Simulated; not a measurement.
A surface is cut from this relaxed crystal of EuF$_{2}$:

```
CELL_PARAMETERS angstrom
0.00000 2.95322 2.95322
2.95322 0.00000 2.95322
2.95322 2.95322 0.00000
ATOMIC_POSITIONS crystal
Eu 0.00000 0.00000 0.00000
F 0.25000 0.25000 0.25000
F 0.75000 0.75000 0.75000
```

Miller indices refer to the conventional cell of Fm-3m (No. 225), a = 5.906 Å, b = 5.906 Å, c = 5.906 Å, α = 90.00°, β = 90.00°, γ = 90.00°. The bulk's gap is 2.54 eV.

The (111) slab of 9 planes, 8.5 Å thick with 15 Å of vacuum as cut; outer planes F (top) and F (bottom).

The calculation used DFT PBE+U, scalar-relativistic, plane waves, PAW. Plane waves to 420 eV, a k mesh through Γ of 9×9×1 on the computed 9-atom cell and Gaussian smearing (0.05 eV); U_eff Eu 6.00 eV on the f shells (Löwdin-orthogonalised atomic orbitals); collinear spin with starting moments 0.0 7.5 0.0 0.0 7.5 0.0 0.0 7.5 0.0 μB; the SCF started from the saved density, moments and f occupations of an earlier run in this study. A dipole correction removes the field between periodic images along c.

With the atoms at the bulk's places:

```json
{
 "Surface energy (mean of both faces)": "0.33 J/m²",
 "Gap of the slab on the mesh": "2.55 eV",
 "Bulk valence band top under the vacuum level": "4.39 eV",
 "Bulk conduction band bottom under the vacuum level": "1.85 eV",
 "Spin moments in spheres of the Eu atoms (bottom, middle, top)": "6.79, 6.79, 6.79 μB"
}
```

Question: What changes when all atoms relax?

Answer: The energy falls by 0.005 J/m² a face, and the largest move is 0.05 Å.

- Surface energy (mean of both faces): 0.32 J/m²
- Gap of the slab on the mesh: 2.49 eV
- Bulk valence band top under the vacuum level: 4.21 eV
- Bulk conduction band bottom under the vacuum level: 1.67 eV
- Spin moments in spheres of the Eu atoms (bottom, middle, top): 6.78, 6.78, 6.78 μB

```tsv
plane (bottom to top)	atoms	spacing to next, bulk (Å)	relaxed (Å)	change (%)
1	F	0.853	0.815	-4.4
2	Eu	0.853	0.865	+1.5
3	F	1.705	1.663	-2.5
4	F	0.853	0.870	+2.1
5	Eu	0.853	0.870	+2.1
6	F	1.705	1.663	-2.5
7	F	0.853	0.865	+1.5
8	Eu	0.853	0.815	-4.4
9	F
```

Slabs this thin can still miss converged surface energies by a few hundredths of a J/m² and work functions by about a tenth of an eV. Other terminations of this plane can be more stable.

The state reached may not be the lowest one. Spin-orbit coupling is left out, which matters for the bands of heavy elements. An odd k mesh misses the midpoints of the zone's edges, so a slab's gap and band edges read on it can be off.

Worked out: the slab's 9 atoms lie 0.612 eV above the same atoms in the bulk. Shared over two faces of 15.11 Å² this is 20.3 meV/Å², and 1 eV/Å² is 16.02 J/m², which gives 0.32 J/m². The cut crosses 2 bonds a cell (neighbours within 10 % of the shortest distances), so each costs 0.31 eV on this count. The top two spacings change in opposite senses (-4.4 and +1.5 %).

The low surface energy and small relaxation fit the (111) plane as the natural cleavage plane of fluorite crystals. The cut runs between charge-neutral F–Eu–F trilayers, so it leaves no polar instability, and each outer Eu loses only one of its eight fluoride neighbours.

Relaxation hardly changes the energy but raises the bulk band edges towards the vacuum level, the valence top going from 4.39 to 4.21 eV below it. The likely cause is electrostatic: in the outer trilayer both fluoride planes shift inward relative to Eu, which creates a dipole that lowers the barrier to electron removal. The equal shift of both edges is no separate evidence for this, since they are held apart by the fixed bulk gap.

The Eu moments stay close to the seven unpaired electrons of 4f⁷ Eu²⁺ in every layer, so the surface causes no valence change in this spin state. Even the middle trilayer is expanded by 2.1 %, so the slab has no bulk-like core, and the spacings don't show how relaxation decays into a thick crystal.

Time and hardware: 6 of the runs behind this (inputs of 3 to 9 atoms) took 3.4 to 50 s of wall time each (median 14 s), on 4 threads of Intel Xeon Platinum 8259CL (Skylake/Cascade Lake). For example: PBE+U single point (3 runs, 3 to 9 atoms), 3.4 to 44 s each; PBE+U cell relaxation (3 atoms), 16 s; PBE+U relaxation (9 atoms), 50 s. Launch command: `dft run input.yaml --threads 4 --pin off --max-ram 10240MiB --backend cpu --events-out ev --progress --plain --runs-dir out`. The times give a sense of scale, and aren't a controlled comparison. The hosts were shared, so the times are rough. The program was a development build.
